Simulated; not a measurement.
CsPbBr3 (cubic perovskite), relaxed with r2SCAN. The symmetry is Pm-3m (No. 221, cubic); conventional cell a = 5.943 Å, 41.98 Å³ an atom. Cs has 12 Br at 4.20 Å; Pb has 6 Br at 2.97 Å; Br has 2 Pb at 2.97 Å and 4 Cs at 4.20 Å.

```cif
data_structure
_symmetry_space_group_name_H-M 'P 1'
_symmetry_Int_Tables_number 1
_cell_length_a 5.9430
_cell_length_b 5.9430
_cell_length_c 5.9430
_cell_angle_alpha 90.000
_cell_angle_beta 90.000
_cell_angle_gamma 90.000
_cell_volume 209.90
loop_
_atom_site_label
_atom_site_type_symbol
_atom_site_fract_x
_atom_site_fract_y
_atom_site_fract_z
_atom_site_occupancy
Cs1 Cs 0.00000 0.00000 0.00000 1
Pb1 Pb 0.50000 0.50000 0.50000 1
Br1 Br 0.50000 0.50000 0.00000 1
Br2 Br 0.50000 0.00000 0.50000 1
Br3 Br 0.00000 0.50000 0.50000 1
```

The questions ask for values computed with an electronic-structure code on this geometry. No spin polarisation and no zero-point or thermal motion.

Given (4×4×4 mesh): With LDA the gap is 1.52 eV and direct, at R.

(1) Estimate the gap with DDH-PBE0 on 4×4×4.

(2) What does PBE0 give for the gap (4×4×4 mesh)?

(3) Estimate the gap with Hartree-Fock on 4×4×4.

(4) Order these levels by the gap that they give, smallest first.
A. PBE0
B. Hartree-Fock
C. LDA
D. DDH-PBE0
E. PBE
F. HSE06
G. r2SCAN

(5) Roughly how does the cost of the Hartree-Fock run (4×4×4) compare with r2SCAN's (4×4×4)?

Answers

(1) DDH-PBE0 gives a direct gap of 2.74 eV at R. The share of exact exchange is 0.219. The gap differs by +1.22 eV from LDA's.

(2) The PBE0 gap is direct at R: 2.90 eV. The gap differs by +1.38 eV from LDA's.

(3) Hartree-Fock gives a direct gap of 7.24 eV at R. The gap differs by +5.72 eV from LDA's.

(4) C (1.52 eV), E (1.67 eV), G (2.04 eV), F (2.28 eV), D (2.74 eV), A (2.90 eV), B (7.24 eV).

(5) About 30 times as much (6 core-minutes against 11 core-seconds, on 4 threads of Arm Neoverse V2 (shared host)).

Spin-orbit coupling is left out; in compounds of Pb, Bi, Tl or Hg it can lower a gap by up to about 1 eV, split its edges or invert the bands.

The meshes of the hybrids are coarse, so their gaps aren't converged to the digits shown.
